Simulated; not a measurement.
Single point with LDA, no spin polarisation. Cutoff 420 eV, PAW datasets, 6×6×6 Γ-centred k mesh, fermi-dirac filling (width 0.1 eV).

Computed maps in the lattice plane spanned by a (left to right, 7.34 Å, 22 points from zero) and b (bottom to top, 7.34 Å, 22 points from zero), 106° apart, at height 0.000 along c. The fields are smooth PAW ones with compensation charges, not the true ones near nuclei.

Valence density. Digits on a logarithmic scale: 0 up to 0.03 e/Å³, each further digit a factor of 1.6, 9 from 1.3 e/Å³ up:
```
9996666532000011235799
9977888753000012234799
7678999853101234444577
5689779853123566655445
4689779752235788765433
3689998632357899976422
3578876422468999986421
2355553223469999986311
0233322234578999875200
0001123445677898753100
0000235667767766532000
0001357898776544321100
0002578999875432223332
2113689999964322355553
3124689999864224678875
3224679998753236899986
4334567887532257977986
5544556665321358977986
7775444432101358999876
9997432210000357888779
9997532110000235666699
9997543320000023345799
```

ELF. Ten even steps from '0' (0.01) to '9' (0.90):
```
4421478863000000011354
5216899985000000011345
2169889995002565321233
1488449983017887642111
2798459960069876654211
3899999720288754566300
3899997300577412467500
2689862001566251578600
0355300012455324788500
0000002554555567897200
0000168765565567861000
0002798765555455200000
0005887423554210003553
2006875152665100268986
3005764214775003799998
3003665457882027999998
2112456678960069954897
1111246788710389944884
2332123565200599988961
5543110000000589998612
4453110000000368874124
2452123320000023321254
```

**Question.** The cell is Rb2PdI2Cl4. Which atoms lie within 0.2 Å of this plane, and where (fractions of a and b)?

**Answer.** Cl at (0.20, 0.80), Cl at (0.80, 0.20), I at (0.35, 0.35), I at (0.65, 0.65), Pd at (0.00, 0.00). The whole cell:
```
Cl Rb I Pd
1.0
    -4.13476    4.13476    4.43615
     4.13476   -4.13476    4.43615
     4.13476    4.13476   -4.43615
Cl Rb I Pd
4 2 2 1
Direct
  0.20430 0.20430 0.40860
  0.20430 0.79570 0.00000
  0.79570 0.79570 0.59140
  0.79570 0.20430 0.00000
  0.25000 0.75000 0.50000
  0.75000 0.25000 0.50000
  0.34730 0.34730 0.00000
  0.65270 0.65270 0.00000
  0.00000 0.00000 0.00000
```

Origin: a known structure type with other elements, at an estimated volume, so it need not be a known compound.

Run time: the run behind this (9 atoms in its input) took 2.6 min of wall time on one thread (processor not recorded). The program was a development build.
